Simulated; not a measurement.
Computed with an electronic-structure code, DFT PBE, scalar-relativistic, plane waves, PAW. Settings: cutoff 420 eV, Γ-centred meshes spaced at most about 0.3 Å⁻¹, and about 0.25 Å⁻¹ or finer for metals (2π included), Gaussian smearing. No spin polarisation.

All energies are static (0 K, no zero-point motion).

Problem. Order these relaxed structures of ReB3 by energy, lowest first, with the energy over the lowest of them.
1.

```
CELL_PARAMETERS angstrom
3.71671 -1.47006 0.00000
3.71671 1.47006 0.00000
-3.25428 0.00000 6.58675
ATOMIC_POSITIONS crystal
Re 0.97686 0.97686 0.98642
Re 0.00683 0.00683 0.40334
B 0.73229 0.73229 0.11859
B 0.66063 0.66063 0.65818
B 0.62006 0.62006 0.86404
B 0.75558 0.75558 0.48401
B 0.01146 0.01146 0.70250
B 0.23968 0.23968 0.28291
```

2.

```
CELL_PARAMETERS angstrom
4.51944 0.00000 0.00000
-2.25972 3.91395 0.00000
0.00000 0.00000 3.70203
ATOMIC_POSITIONS crystal
Re 0.33333 0.66667 0.25000
Re 0.66667 0.33333 0.75000
B 0.86636 0.73273 0.25000
B 0.13364 0.86636 0.75000
B 0.26727 0.13364 0.25000
B 0.13364 0.26727 0.75000
B 0.86636 0.13364 0.25000
B 0.73273 0.86636 0.75000
```

Solution. 1 (0 meV/atom), 2 (652 meV/atom). Forms: cell 1 Cm; cell 2 Ni3Sn (D0_19) type, P6_3/mmc. Counting B atoms around Re (those within 1.25 times the shortest such distance or 1.15 times the sum of covalent radii; a slash parts the counts of unlike sites): cell 1 has Re 9/10; cell 2 has Re 12. Cell 1 holds B–B bonds in all directions (shortest 1.67 Å); cell 2 holds B–B units of three or more atoms (shortest 1.81 Å). Origin: cell 1, invented, then shaken at random and relaxed again; cell 2, invented.

Spin–orbit coupling, which can matter for Re, is left out. Cells relaxed within their symmetry can be saddle points. Some structure types and database cells were kept out of the candidates from the start, so a known form may be missing.
